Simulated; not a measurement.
InGa3N4, ordered on the zincblende lattice (I-42m) with 8 atoms a cell: a relaxation of cell and atoms in a PAW code (r2SCAN). The starting cell comes from a relaxation with PBE.

```yaml
crystal:
  lattice:
    - [-2.3393909723, 2.3393909723, 4.6529435711]
    - [2.3393909723, -2.3393909723, 4.6529435711]
    - [2.3393909723, 2.3393909723, -4.6529435711]
  atoms:
    - { symbol: Ga, position: [0.75, 0.25, 0.5] }
    - { symbol: "N", position: [0.1351987522, 0.6002508859, 0.0] }
    - { symbol: Ga, position: [0.5, 0.5, 0.0] }
    - { symbol: "N", position: [0.8648012478, 0.8648012478, 0.4650521338] }
    - { symbol: Ga, position: [0.25, 0.75, 0.5] }
    - { symbol: "N", position: [0.6002508859, 0.1351987522, 0.0] }
    - { symbol: In, position: [0.0, 0.0, 0.0] }
    - { symbol: "N", position: [0.3997491141, 0.3997491141, 0.5349478662] }
kpoints:
  mp_grid: { grid: [8, 8, 8] }
hamiltonian:
  xc: r2scan
scf:
  occupations: { method: fermi_dirac, width: 0.02 }
relax:
  f_tol: 0.005
  cell: {}
```

Some lines of the output have been replaced by numbered gaps.
```
Functional definition: r2SCAN
Crystal: 8 atoms, lattice volume = 101.858 Å³
Basis set: ecut = 500 eV, 2577 PW (Γ)
Bands: 44, of which v1, the nominal top of the filled ones, is band 36 counted from 1 (35 counted from 0)
Symmetry: 8 space group operations
Space group: I-42m (ITA 121)
k-points: 59 of 512 (time reversal used)
relax step 1: F+E_penalty+E_count = -18525.62989348 eV  max|allowed force component| = 1.358e-2 eV/Å  Δτ_max = 0.0000 Å  P = -5.455 GPa  Ω = 101.858 Å³
--- Relaxed structure (4 steps of the walk, 4 accepted, 1 SCFs on fresh bases) ---
[1]
```

Problem. Fill in the blanks. They hold the relaxed structure.

Solution.
```
[1]
  F+E_penalty+E_count = -18525.68736153 eV   max|allowed force component| = 4.111e-4 eV/Å
  cell:  # Å, volume = 98.5908 Å³
    - [-2.314627, 2.314627, 4.600601]
    - [2.314627, -2.314627, 4.600601]
    - [2.314627, 2.314627, -4.600601]
  atoms:
    - { symbol: Ga, position: [0.750000, 0.250000, 0.500000] }
    - { symbol: N, position: [0.135362, 0.599684, 0.000000] }
    - { symbol: Ga, position: [0.500000, 0.500000, 0.000000] }
    - { symbol: N, position: [0.864638, 0.864638, 0.464323] }
    - { symbol: Ga, position: [0.250000, 0.750000, 0.500000] }
    - { symbol: N, position: [0.599684, 0.135362, 0.000000] }
    - { symbol: In, position: [0.000000, 0.000000, 0.000000] }
    - { symbol: N, position: [0.400316, 0.400316, 0.535677] }
```
Only the leading digits can be foreseen; the rest is this run's record.

Run as `dft run input.yaml --threads 4 --pin off --max-ram 6451MiB --backend cpu --events-out ev --progress --plain --runs-dir out`. Wall time 63 s on 4 threads of Arm Neoverse V1 (shared host), load about 0.8 per core; peak host memory 0.89 GiB.

The cell comes from a prototype generator: it can be a known phase or a hypothetical one. Spin polarisation is off.

Spin-orbit coupling is left out, which matters wherever the heavy atoms make up the band edges.
